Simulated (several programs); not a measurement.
# Many methods on one cell: BeSe (zincblende)

Measured values to be reproduced:
- volume: 16.96 Å³ an atom (from the lattice constants; cubic lattice parameter; 300 K; a printed reference work on superconducting materials and general properties of semiconductors)

Zincblende BeSe, relaxed with r2SCAN in the unnamed code, was computed with several methods. Space group F-43m (No. 216), cubic; conventional cell a = 5.162 Å, 17.19 Å³ an atom. Be is surrounded by 4 Se at 2.24 Å; Se is surrounded by 4 Be at 2.24 Å. Spin-unpolarised throughout.

```cif
data_structure
_symmetry_space_group_name_H-M 'F-43m'
_symmetry_Int_Tables_number 216
_cell_length_a 5.1621
_cell_length_b 5.1621
_cell_length_c 5.1621
_cell_angle_alpha 90.000
_cell_angle_beta 90.000
_cell_angle_gamma 90.000
_cell_volume 137.55
loop_
_atom_site_label
_atom_site_type_symbol
_atom_site_symmetry_multiplicity
_atom_site_Wyckoff_symbol
_atom_site_fract_x
_atom_site_fract_y
_atom_site_fract_z
_atom_site_occupancy
Be1 Be 4 a 0.00000 0.00000 0.00000 1
Se1 Se 4 d 0.25000 0.25000 0.75000 1
```

Gaps and times are for a single point on this cell; volume and bulk modulus come from each method's own relaxation or energy curve at fixed shape. Times are rough, from shared hosts (Arm Neoverse V1; NVIDIA H100 80GB HBM3), and each method has its own mesh and cell size. PM6 (MOPAC), PM7 (MOPAC), GFN1-xTB (tblite), GFN2-xTB (tblite) treat a cluster of cells at its zone centre, which samples few k points: where these miss a band edge, the gap comes out too large for that reason alone. Gaps from k meshes are read at a limited set of points (mesh, symmetry points, PBE's band edges), so each method's own least gap may be somewhat smaller. xTB and the PM methods were fitted mostly to molecules, and can miss a solid's gap by electronvolts. Minimal bases can be far off for gaps. PBE/DZVP lies far from plane-wave PBE here, an effect of basis or sampling. Times of the plane-wave ladder aren't listed, since it ran on unlike processors and cards. GLLB-SC's gap includes the derivative discontinuity. G0W0 is at finite bands, cutoff and mesh. d marks a direct gap, i an indirect one (no mark: not told apart), a dash a value that wasn't computed or didn't pass its checks.

```tsv
method	kind	gap (eV)	own volume (Å³/atom)	bulk modulus (GPa)	atoms computed	processor time
light PBE (260 eV and a coarse mesh)	light plane-wave	2.66 i	–	–	2	0.7 s
PBE	semilocal	2.66 i	17.35	75	2	–
PM6 (MOPAC)	semi-empirical	2.77	–	–	cluster	–
PM7 (MOPAC)	semi-empirical	3.58	18.19	77	cluster	–
PBE/single zeta (GPAW)	small basis	3.03 d	–	–	2	–
GFN1-xTB (tblite)	tight binding	1.56	17.06	89	cluster	–
r2SCAN	semilocal	3.12 i	17.19	80	2	–
PBE/SZV (CP2K)	small basis	3.54 d	–	–	2	–
GFN2-xTB (tblite)	tight binding	6.02	–	–	cluster	–
G0W0@r2SCAN (180 eV screening cutoff)	many-body	4.05	–	–	2	–
GLLB-SC (GPAW)	model potential	4.24	–	–	2	–
PBE/DZVP (CP2K)	small basis	3.53 i	–	–	2	–
PBE+SOC	semilocal	2.51 i	–	–	2	–
G0W0@PBE0 (180 eV screening cutoff)	many-body	4.38	–	–	2	–
G0W0@HSE06 (180 eV screening cutoff)	many-body	4.20	–	–	2	–
G0W0@PBE (260 eV screening cutoff)	many-body	3.92	–	–	2	–
PBE0	hybrid	4.17 i	–	–	2	–
HSE06	hybrid	3.49 i	–	–	2	–
```

Against HSE06 (3.49 eV) and with closed or daggered gaps left aside, the nearest gap at the points sampled is that of PBE/DZVP (CP2K) (+0.04 eV) and the farthest that of GFN2-xTB (tblite) (+2.53 eV). HSE06 is only a yardstick of convenience, and nearness to it can be luck.

Volumes against r2SCAN's: PBE +0.9 %, PM7 (MOPAC) +5.8 %, GFN1-xTB (tblite) -0.8 %.

Comparison with experiment:
- Volume, measured 16.96 Å³ an atom: PBE +2.3 %, PM7 (MOPAC) +7.2 %, GFN1-xTB (tblite) +0.6 %, r2SCAN +1.4 %.
The calculations are for a static lattice; samples hold vibrations, temperature and, in optical gaps, excitons. A measured value is shown where most reports agree with it, and only for the quantities listed.

Only the rows marked +SOC include spin-orbit coupling.
